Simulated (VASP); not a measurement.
**S: single point with PBEsol**

Crystal: S.

```
S
1.0
     0.00000    1.99396    1.99396
     1.99396    0.00000    1.99396
     1.99396    1.99396    0.00000
S
1
Direct
  0.00000 0.00000 0.00000
```

This isn't the form of S at room conditions, which is orthorhombic, of S8 rings.

```json
{"Program": "VASP 6.6.1", "Task": "single point", "Functional": "PBEsol", "Potentials or basis": "VASP PAW PBE potentials, release 64 (S)", "Cutoff": "520 eV", "k mesh": "16 × 16 × 16", "Occupations": "fermi-dirac, width 0.03 eV", "Spin": "no spin polarisation", "Dipole correction": "no", "Further INCAR settings": "ALGO = Normal; EDIFF = 1e-07; NBANDS = 9"}
```

```yaml
Pressure: -5.1 GPa
Band_gap_on_the_k_mesh: none (metal or under the smearing width)
```

Levels at points of the mesh, in eV from the Fermi level:
```
           k point  band 1  band 2  band 3  band 4  band 5  band 6  band 7  band 8
(0.00, 0.00, 0.00)  -16.73    3.20    3.20    3.20   12.09   12.09   12.09   14.17
(0.50, 0.00, 0.00)  -12.61   -7.48    1.90    1.90    9.37   11.29   11.29   16.91
(0.50, 0.50, 0.00)  -10.95   -6.47   -0.85   -0.85    5.25    5.81   21.95   23.29
```

Run time: 14 s on 1 thread of AMD EPYC 9R45 96-Core Processor (Zen 5), with other jobs on the host, peak memory 0.11 GiB.

Caveat: the PAW data sets were made with another functional, which shifts forces and pressure a little.
